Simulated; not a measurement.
Level of theory: DFT PBE, scalar-relativistic, plane waves, PAW. Cutoff 420 eV, Γ-centred meshes of about 0.25 Å⁻¹ or finer for metals and 0.3 Å⁻¹ for insulators (2π included), Gaussian smearing. No spin polarisation.

All energies are static (0 K, no zero-point motion).

Two forms of TaIr2PtAu3 were relaxed alike.

A.

```yaml
crystal:
  lattice:
    - [3.60392, 0.00000, 0.00000]
    - [0.00000, 3.60392, 0.00000]
    - [0.00000, 0.00000, 9.58177]
  atoms:
    - { symbol: Ta, position: [0.50000, 0.50000, 0.54143] }
    - { symbol: Ir, position: [0.00000, 0.00000, 0.67075] }
    - { symbol: Ir, position: [0.00000, 0.00000, 0.94443] }
    - { symbol: Pt, position: [0.00000, 0.00000, 0.39677] }
    - { symbol: Au, position: [0.50000, 0.00000, 0.16678] }
    - { symbol: Au, position: [0.00000, 0.50000, 0.16678] }
    - { symbol: Au, position: [0.50000, 0.50000, 0.82937] }
```

B.

```yaml
crystal:
  lattice:
    - [3.91925, 0.00000, 0.00000]
    - [0.00000, 3.91925, 0.00000]
    - [0.00000, 0.00000, 8.16302]
  atoms:
    - { symbol: Ta, position: [0.00000, 0.00000, 0.92644] }
    - { symbol: Ir, position: [0.50000, 0.00000, 0.12726] }
    - { symbol: Ir, position: [0.00000, 0.50000, 0.12726] }
    - { symbol: Pt, position: [0.50000, 0.50000, 0.37433] }
    - { symbol: Au, position: [0.00000, 0.00000, 0.39734] }
    - { symbol: Au, position: [0.50000, 0.00000, 0.66558] }
    - { symbol: Au, position: [0.00000, 0.50000, 0.66558] }
```

Task: Which would you expect to be lower, and how large is the difference?

Result: B is lower, by 223 meV/atom. A has space group P4mm (No. 99), 17.8 Å³/atom and no gap on its mesh; B has space group P4mm (No. 99), 17.9 Å³/atom and no gap. Counting all near atoms (those within 1.25 times the shortest distance at each site; a plus sign parts nearer from farther groups; a slash parts the counts of unlike sites), A has Ta 9, Ir 9/10, Pt 9, Au 8/9 and B has Ta 4+4, Ir 10, Pt 12, Au 10/12. In A, Ta is surrounded by 1 Au at 2.76 Å, 4 Ir at 2.83 Å, 4 Pt at 2.90 Å and 4 Ta at 3.60 Å; Ir on its first site is surrounded by 1 Ir at 2.62 Å, 1 Pt at 2.63 Å, 4 Ta at 2.83 Å and 4 Au at 2.97 Å; Pt is surrounded by 1 Ir at 2.63 Å, 4 Au at 2.85 Å and 4 Ta at 2.90 Å; Au on a site of symmetry 2mm is surrounded by 4 Au at 2.55 Å, 2 Ir at 2.79 Å and 2 Pt at 2.85 Å; 2 more sites not described. In B, Ta is surrounded by 4 Ir at 2.55 Å and 4 Au at 2.89 Å; Ir has 2 Ta at 2.55 Å, 4 Ir at 2.77 Å, 2 Pt at 2.81 Å and 2 Au at 2.95 Å; around Pt lie 4 Au at 2.78 Å, 4 Ir at 2.81 Å and 4 Au at 3.08 Å; Au on a site of symmetry 4mm has 4 Pt at 2.78 Å, 4 Au at 2.94 Å and 4 Ir at 2.95 Å; 1 more site not described. Both come from trial cells of a structure search.

These runs have no spin–orbit coupling, which can matter for Au, Ir, Pt and Ta. Trial moments fell under 0.15 μB along the way in P4mm; another start might hold them. With atoms moved at random, B came back. A had no clear such test and can be a saddle point.

Wall times, where recorded: PBE single point (2 runs, 7 atoms), 42 to 82 s each on one thread; PBE cell relaxation (2 runs, 7 atoms), 3.3 to 5.9 min each on one thread; PBE phonon run, 25 min on 3 threads. They ran on Arm Neoverse V1. Launch command of the longest: `dft run input.yaml --threads 3 --pin off --max-ram 7680MiB --backend cpu --events-out ev --progress --plain --runs-dir out`. The times give a sense of scale, and aren't a controlled comparison. The hosts were shared with other jobs. The program was a development build.
